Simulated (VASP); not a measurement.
# PrTe (Fm-3m) in VASP: further runs, part 2 of 2

VASP 6.6.1. The steps go on from the part before.

### Step 3. Single point, PBE+U, collinear spin, twin_end start

INCAR reads:

```
PREC = Accurate ; ENCUT = 520
EDIFF = 1E-7 ; ISMEAR = 0
SIGMA = 0.05 ; LREAL = False
LASPH = True ; NELM = 150
ALGO = Normal ; ISIF = 2
LWAVE = False ; LCHARG = False
ISPIN = 2 ; MAGMOM = 2.25 -0.01
LORBIT = 11 ; LMAXMIX = 6
LDAU = True ; LDAUTYPE = 1
LDAUL = 3 -1 ; LDAUU = 8 0
LDAUJ = 0.5 0 ; LDAUPRINT = 1
GGA = PE ; NBANDS = 20
```

KPOINTS reads:

```
Automatic mesh
0
Gamma
  5 5 5
```

POSCAR reads:

```
PrTe
1.0
    0.0000000000      3.1586008300      3.1586008300
    3.1586008300      0.0000000000      3.1586008300
    3.1586008300      3.1586008300      0.0000000000
Pr Te
1 1
Direct
    0.5000000000      0.5000000000      0.5000000000
    0.0000000000      0.0000000000      0.0000000000
```

Potentials or basis: VASP PAW PBE potentials, release 64 (Pr, Te).

Command:

```
> cat potpaw_PBE.64/Pr/POTCAR potpaw_PBE.64/Te/POTCAR > POTCAR
> mpirun -np 1 vasp_std > vasp.out
```

OUTCAR:

```text
PREC = Accurate
   ENCUT = 520
   EDIFF = 1E-7
   ISMEAR = 0
   LREAL = False
   LASPH = True
   NELM = 150
   ISIF = 2
   ISPIN = 2
   LORBIT = 11
   GGA = PE

 ion  position               nearest neighbor table
   1  0.500  0.500  0.500-   2 3.16   2 3.16   2 3.16   2 3.16   2 3.16   2 3.16
   2  0.000  0.000  0.000-   1 3.16   1 3.16   1 3.16   1 3.16   1 3.16   1 3.16

  LATTYP: Found a face centered cubic cell.
 ALAT       =     6.3172016600

  Lattice vectors:

 A1 = (   0.0000000000,   3.1586008300,   3.1586008300)
 A2 = (   3.1586008300,   0.0000000000,   3.1586008300)
 A3 = (   3.1586008300,   3.1586008300,   0.0000000000)

Analysis of symmetry for initial positions (statically):
=====================================================================
 Subroutine PRICEL returns:
 Original cell was already a primitive cell.

 Routine SETGRP: Setting up the symmetry group for a
 face centered cubic supercell.

 Subroutine GETGRP returns: Found 48 space group operations
 (whereof 48 operations were pure point group operations)
 out of a pool of 48 trial point group operations.

The static configuration has the point symmetry O_h .

Analysis of symmetry for dynamics (positions and initial velocities):
=====================================================================
 Subroutine PRICEL returns:
 Original cell was already a primitive cell.

 Routine SETGRP: Setting up the symmetry group for a
 face centered cubic supercell.

 Subroutine GETGRP returns: Found 48 space group operations
 (whereof 48 operations were pure point group operations)
 out of a pool of 48 trial point group operations.

The dynamic configuration has the point symmetry O_h .

Analysis of structural, dynamic, and magnetic symmetry:
=====================================================================
 Subroutine PRICEL returns:
 Original cell was already a primitive cell.

 Routine SETGRP: Setting up the symmetry group for a
 face centered cubic supercell.

 Subroutine GETGRP returns: Found 48 space group operations
 (whereof 48 operations were pure point group operations)
 out of a pool of 48 trial point group operations.

The overall configuration has the point symmetry O_h .

 Subroutine INISYM returns: Found 48 space group operations
 (whereof 48 operations are pure point group operations),
 and found     1 'primitive' translations
[... 154 lines left out ...]
  o =  0.0014  v =  0.0090 -0.0000 -0.0116 -0.0000 -0.7905 -0.0055 -0.6123  0.0000  0.0000  0.0000  0.0000  0.0000  0.0000  0.0000      0.0000  0.0000  0.0000  0.0000  0.0000  0.0000  0.0000  0.0000  0.0000  0.0000  0.0000  0.0000  0.0000  0.0000
  o =  0.0043  v = -0.0010  0.0000 -0.0008  1.0000 -0.0004 -0.0000  0.0005  0.0000  0.0000  0.0000  0.0000  0.0000  0.0000  0.0000      0.0000  0.0000  0.0000  0.0000  0.0000  0.0000  0.0000  0.0000  0.0000  0.0000  0.0000  0.0000  0.0000  0.0000
  o =  0.0043  v = -0.7905 -0.0000 -0.6124 -0.0013  0.0051  0.0000 -0.0066  0.0000  0.0000  0.0000  0.0000  0.0000  0.0000  0.0000      0.0000  0.0000  0.0000  0.0000  0.0000  0.0000  0.0000  0.0000  0.0000  0.0000  0.0000  0.0000  0.0000  0.0000
  o =  0.0043  v = -0.0066 -0.0000 -0.0051 -0.0007 -0.6124 -0.0000  0.7905  0.0000  0.0000  0.0000  0.0000  0.0000  0.0000  0.0000      0.0000  0.0000  0.0000  0.0000  0.0000  0.0000  0.0000  0.0000  0.0000  0.0000  0.0000  0.0000  0.0000  0.0000
  o =  0.0061  v =  0.0000  0.0000  0.0000  0.0000  0.0000  0.0000  0.0000  0.0000 -0.0000 -0.0000 -0.9616 -0.1682  0.0000  0.2171      0.0000  0.0000  0.0000  0.0000  0.0000  0.0000  0.0000  0.0000  0.0000  0.0000  0.0000  0.0000  0.0000  0.0000
  o =  0.0061  v =  0.0000  0.0000  0.0000  0.0000  0.0000  0.0000  0.0000 -0.7906  0.0000 -0.6124  0.0000  0.0000  0.0000 -0.0000      0.0000  0.0000  0.0000  0.0000  0.0000  0.0000  0.0000  0.0000  0.0000  0.0000  0.0000  0.0000  0.0000  0.0000
  o =  0.0061  v =  0.0000  0.0000  0.0000  0.0000  0.0000  0.0000  0.0000  0.0000  0.0000 -0.0000  0.2746 -0.5888 -0.0000  0.7602      0.0000  0.0000  0.0000  0.0000  0.0000  0.0000  0.0000  0.0000  0.0000  0.0000  0.0000  0.0000  0.0000  0.0000
  o =  0.3710  v =  0.0000  0.0000  0.0000  0.0000  0.0000  0.0000  0.0000  0.0000 -0.0000 -0.0000 -0.0000 -0.7792 -0.1687 -0.6036      0.0000  0.0000  0.0000  0.0000  0.0000  0.0000  0.0000  0.0000  0.0000  0.0000  0.0000  0.0000  0.0000  0.0000
  o =  0.3710  v =  0.0000  0.0000  0.0000  0.0000  0.0000  0.0000  0.0000  0.6124  0.0000 -0.7906  0.0000  0.0000  0.0000 -0.0000      0.0000  0.0000  0.0000  0.0000  0.0000  0.0000  0.0000  0.0000  0.0000  0.0000  0.0000  0.0000  0.0000  0.0000
  o =  0.3710  v =  0.0000  0.0000  0.0000  0.0000  0.0000  0.0000  0.0000  0.0000 -0.0000 -0.0000  0.0000 -0.1334  0.9857 -0.1033      0.0000  0.0000  0.0000  0.0000  0.0000  0.0000  0.0000  0.0000  0.0000  0.0000  0.0000  0.0000  0.0000  0.0000
  o =  0.9756  v =  0.0000  0.0000  0.0000  0.0000  0.0000  0.0000  0.0000  0.0000 -1.0000 -0.0000 -0.0000  0.0000 -0.0000  0.0000      0.0000  0.0000  0.0000  0.0000  0.0000  0.0000  0.0000  0.0000  0.0000  0.0000  0.0000  0.0000  0.0000  0.0000

 number of electron      18.9999999 magnetization      -2.3413107

 Free energy of the ion-electron system (eV)
  ---------------------------------------------------
  ext. energy  EPLUGINS =         0.00000000
  ---------------------------------------------------
  free energy    TOTEN  =        -8.17537117 eV

  energy without entropy =       -8.16108052  energy(sigma->0) =       -8.16822584

 E-fermi :   7.5285     XC(G=0):  -9.8409

 val. band max:        7.5242784586   @ k =   0.4000   0.2000   0.0000
 cond. band min:       7.5325426927   @ k =   0.4000   0.4000   0.0000
 fundamental gap:      0.0082642342
 Fermi energy:         7.5284542027

 spin component 1

 k-point     1 :       0.0000    0.0000    0.0000
  band No.  band energies     occupation
      1     -28.4074      1.00000
      2     -10.5917      1.00000
      3     -10.5917      1.00000
      4     -10.5917      1.00000
      5      -4.8846      1.00000
      6       5.5206      1.00000
[... 206 lines left out ...]
      6       3.2648      1.00000
[... 12 lines left out ...]
     19      12.0258      0.00000
     20      12.7160      0.00000
 Fermi energy:         7.5284542027

 spin component 2

 k-point     1 :       0.0000    0.0000    0.0000
  band No.  band energies     occupation
      1     -29.4386      1.00000
      2     -11.3635      1.00000
      3     -11.3635      1.00000
      4     -11.3635      1.00000
      5      -4.9030      1.00000
      6       3.2018      1.00000
[... 219 lines left out ...]
     19      10.5662      0.00000
     20      11.3327      0.00000

------------------------ aborting loop because EDIFF is reached ----------------------------------------

  FORCE on cell =-STRESS in cart. coord.  units (eV):
  Direction    XX          YY          ZZ          XY          YZ          ZX
  --------------------------------------------------------------------------------------
  -------------------------------------------------------------------------------------
  Total        0.9459185      0.9459185      0.9459185      0.0000000     -0.0000000      0.0000000
  in kB       24.0464008     24.0464008     24.0464008      0.0000000     -0.0000000      0.0000000
  external PRESSURE =      24.0464008 kB  Pullay stress =       0.0000000 kB

 VOLUME and BASIS-vectors are now :
 -----------------------------------------------------------------------------
  energy-cutoff  :      520.00
  volume of cell :       63.03
      direct lattice vectors                 reciprocal lattice vectors
     0.000000000  3.158600830  3.158600830    -0.158297939  0.158297939  0.158297939
     3.158600830  0.000000000  3.158600830     0.158297939 -0.158297939  0.158297939
     3.158600830  3.158600830  0.000000000     0.158297939  0.158297939 -0.158297939

 POSITION                                       TOTAL-FORCE (eV/Angst)
 -----------------------------------------------------------------------------------
      3.15860      3.15860      3.15860         0.000000      0.000000      0.000000
      0.00000      0.00000      0.00000        -0.000000      0.000000     -0.000000
 -----------------------------------------------------------------------------------
    total drift:                                0.000000      0.000000      0.000000

  FREE ENERGIE OF THE ION-ELECTRON SYSTEM (eV)
  ---------------------------------------------------
  free  energy   TOTEN  =        -8.1753711656 eV

  energy  without entropy=       -8.1610805213  energy(sigma->0) =       -8.16822584

 total charge

# of ion       s       p       d       f       tot
--------------------------------------------------
    1        1.951   5.349   0.540   2.121   9.961
    2        1.341   2.135   0.039   0.000   3.515
--------------------------------------------------
tot          3.292   7.484   0.579   2.121  13.476

 magnetization (x)

# of ion       s       p       d       f       tot
--------------------------------------------------
    1        0.019   0.043  -0.061  -2.087  -2.085
    2        0.004   0.035  -0.007   0.000   0.032
--------------------------------------------------
tot          0.024   0.078  -0.068  -2.087  -2.053
```

stdout:

```text
POSCAR found type information on POSCAR PrTe
 POSCAR found :  2 types and       2 ions
 scaLAPACK will be used
 LDA part: xc-table for (Slater+PW92), standard interpolation
 POSCAR, INCAR and KPOINTS ok, starting setup
 FFT: planning ... GRIDC
 FFT: planning ... GRID_SOFT
 FFT: planning ... GRID
 WAVECAR not read
 entering main loop
```

It took 64 s on 1 thread of Intel Xeon Platinum 8488C (Sapphire Rapids), shared host; peak memory 0.25 GiB.

Results:

* Free energy: -8.1754 eV
* Pressure: 2.4 GPa
* Band gap on the k mesh: none (metal or under the smearing width)
* Net moment: -2.34 μB per cell
* Site moments: Pr -2.08; Te +0.03 μB
* Valence electrons inside the program's atomic spheres: Pr 9.96; Te 3.52

Eigenvalues of the final occupation matrices:
```
    site  spin  trace                         eigenvalues
site 1 f     1   0.02  0.00 0.00 0.00 0.00 0.00 0.00 0.00
site 1 f     2   2.11  0.01 0.01 0.01 0.37 0.37 0.37 0.98
```

Caveat: the magnetic or orbital state may not be the lowest; spin-orbit coupling is left out, which moves the levels of the heavy elements. The state reached can hang on the start; a lower one may exist.
